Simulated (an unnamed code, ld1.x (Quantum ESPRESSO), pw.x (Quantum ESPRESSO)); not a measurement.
## tungsten (W): does the PAW potential hold in the solid?

tungsten, PAW, made with ld1.x (Quantum ESPRESSO) 7.5 (PBE, scalar-relativistic). Core [Xe] 4f14, reference 5d5 6s1 6p0. Waves: 6s (bound): rcut 2.50, rcutus 2.65 bohr; 6s channel at -0.05 Ry: rcut 2.50, rcutus 2.65 bohr; 6p (bound, empty): rcut 2.55, rcutus 3.40 bohr; 6p channel at 1.7 Ry: rcut 2.55, rcutus 3.40 bohr; 5d (bound): rcut 2.40, rcutus 2.80 bohr; 5d channel at 1.1 Ry: rcut 2.40, rcutus 2.80 bohr. Local part: all-electron potential smoothed inside 2.00 bohr (lloc = -2). Core correction: Bessel-smoothed model core inside 2.25 bohr. Augmentation charge: PSQ, inside the norm-conserving radii.

Crystal test: diamond W in pw.x 7.5, no spin, 8³ k-points, Fermi–Dirac smearing 0.01 Ry, cutoffs 40/320 Ry. The reference is all-electron LAPW (unnamed code) with the same functional, mesh and smearing; V0 and B0 come from Birch–Murnaghan fits to the pressures at five volumes. Errors are pseudo minus all-electron; Δ is the rms difference of the E(V) curves that follow from these fits, minima aligned, over ±6 % about the mean V0. Mesh and smearing are coarse, so the numbers serve the comparison and aren't converged zero-temperature values; the lattice is a test structure that the element need not adopt.

All-electron: a0 = 5.834 Å (V0 = 24.82 Å³/atom), B0 = 119.3 GPa.

How far does the potential miss the all-electron equation of state?

mean pressure error (GPa): -3.34; a0 (Å): 5.776; a0 error (%): -1.00; B0 error (%): -3.3; Δ (meV/atom): 19.1. The largest radius (3.40 bohr) exceeds half the bond length (2.39 bohr), so the spheres overlap, which is one possible source of error among others. This is a poor potential for the solid.

| V (Å³/atom) | P all-electron (GPa) | P pseudo (GPa) |
| --- | --- | --- |
| 23.598 | 6.65 | 2.46 |
| 24.219 | 3.09 | -0.62 |
| 24.840 | -0.08 | -3.36 |
| 25.461 | -2.88 | -5.80 |
| 26.082 | -5.37 | -7.97 |

At the middle volume, how do free energy and pressure move when the wave cutoff is lowered (ecutrho held at 320 Ry)?

```json
{"cutoff (Ry)": "18", "shift of F (meV/atom)": "+78.4", "shift of P (GPa)": "-1.53"}
{"cutoff (Ry)": "24", "shift of F (meV/atom)": "+6.3", "shift of P (GPa)": "+0.06"}
{"cutoff (Ry)": "32", "shift of F (meV/atom)": "+1.3", "shift of P (GPa)": "-0.07"}
```

Input at the middle volume:

```
&control
  calculation='scf', prefix='x', pseudo_dir='./', outdir='./tmp', tstress=.true., disk_io='none'
/
&system
  ibrav=0, nat=2, ntyp=1, ecutwfc=40, ecutrho=320, nbnd=14,
  occupations='smearing', smearing='fd', degauss=0.01
/
&electrons
  conv_thr=1e-09, mixing_beta=0.4, electron_maxstep=70
/
ATOMIC_SPECIES
W 1.0 W.UPF
CELL_PARAMETERS angstrom
  0.00000000 2.91776648 2.91776648
  2.91776648 0.00000000 2.91776648
  2.91776648 2.91776648 0.00000000
ATOMIC_POSITIONS crystal
W 0.0000 0.0000 0.0000
W 0.2500 0.2500 0.2500
K_POINTS automatic
8 8 8 0 0 0
```

```bash
pw.x < W.scf.in > W.scf.out
```

Lines of the output:

```
Message from routine setup:
     using ibrav=0 with symmetry is DISCOURAGED, use correct ibrav instead
     lattice parameter (alat)  =       7.7977  a.u.
     unit-cell volume          =     335.2573 (a.u.)^3
     number of electrons       =        12.00
     number of Kohn-Sham states=           14
     kinetic-energy cutoff     =      40.0000  Ry
     charge density cutoff     =     320.0000  Ry
     scf convergence threshold =      1.0E-09
     Exchange-correlation= SLA  PW   PBX  PBC
     number of k points=    29  Fermi-Dirac smearing, width (Ry)=  0.0100
     iteration #  1     ecut=    40.00 Ry     beta= 0.40
     total energy              =   -1309.94826398 Ry
     estimated scf accuracy    <       0.15681670 Ry
     iteration #  2     ecut=    40.00 Ry     beta= 0.40
     negative rho (up, down):  3.861E-03 0.000E+00
     total energy              =   -1309.94063653 Ry
     estimated scf accuracy    <       0.04546678 Ry
     iteration #  3     ecut=    40.00 Ry     beta= 0.40
     negative rho (up, down):  2.331E-03 0.000E+00
     total energy              =   -1309.94421377 Ry
     estimated scf accuracy    <       0.00126859 Ry
     iteration #  4     ecut=    40.00 Ry     beta= 0.40
     negative rho (up, down):  9.903E-04 0.000E+00
     total energy              =   -1309.94546418 Ry
     estimated scf accuracy    <       0.00024151 Ry
     iteration #  5     ecut=    40.00 Ry     beta= 0.40
     negative rho (up, down):  8.635E-04 0.000E+00
     total energy              =   -1309.94561805 Ry
     estimated scf accuracy    <       0.00007723 Ry
     iteration #  6     ecut=    40.00 Ry     beta= 0.40
     negative rho (up, down):  4.607E-04 0.000E+00
     total energy              =   -1309.94562330 Ry
     estimated scf accuracy    <       0.00002246 Ry
     iteration #  7     ecut=    40.00 Ry     beta= 0.40
     negative rho (up, down):  5.814E-04 0.000E+00
     total energy              =   -1309.94562398 Ry
     estimated scf accuracy    <       0.00001424 Ry
     iteration #  8     ecut=    40.00 Ry     beta= 0.40
     negative rho (up, down):  6.050E-04 0.000E+00
     total energy              =   -1309.94562433 Ry
     estimated scf accuracy    <       0.00000141 Ry
     iteration #  9     ecut=    40.00 Ry     beta= 0.40
     negative rho (up, down):  6.159E-04 0.000E+00
     total energy              =   -1309.94562463 Ry
     estimated scf accuracy    <       0.00000031 Ry
     iteration # 10     ecut=    40.00 Ry     beta= 0.40
     negative rho (up, down):  6.344E-04 0.000E+00
     total energy              =   -1309.94562464 Ry
     estimated scf accuracy    <       0.00000011 Ry
     iteration # 11     ecut=    40.00 Ry     beta= 0.40
     negative rho (up, down):  6.312E-04 0.000E+00
     total energy              =   -1309.94562467 Ry
     estimated scf accuracy    <       0.00000001 Ry
     iteration # 12     ecut=    40.00 Ry     beta= 0.40
     negative rho (up, down):  6.297E-04 0.000E+00
     the Fermi energy is     7.8876 ev
!    total energy              =   -1309.94562467 Ry
     estimated scf accuracy    <          8.9E-10 Ry
     smearing contrib. (-TS)   =      -0.01276387 Ry
     The total energy is F=E-TS. E is the sum of the following terms:
     one-electron contribution =      13.90267357 Ry
     hartree contribution      =       2.98041739 Ry
     xc contribution           =     -22.65020350 Ry
     ewald contribution        =     -35.17092551 Ry
     one-center paw contrib.   =   -1268.99482275 Ry
     convergence has been achieved in  12 iterations
     negative rho (up, down):  6.297E-04 0.000E+00
          total   stress  (Ry/bohr**3)                   (kbar)     P=      -33.58
     Message from routine punch:
     Nothing written, as per user request (disk_io='none')
```

The run at the middle volume (29 k-points, 12 iterations) took about 17 s on one core of a shared host (Neoverse-V2, 96 threads, 742 GiB, load 67).
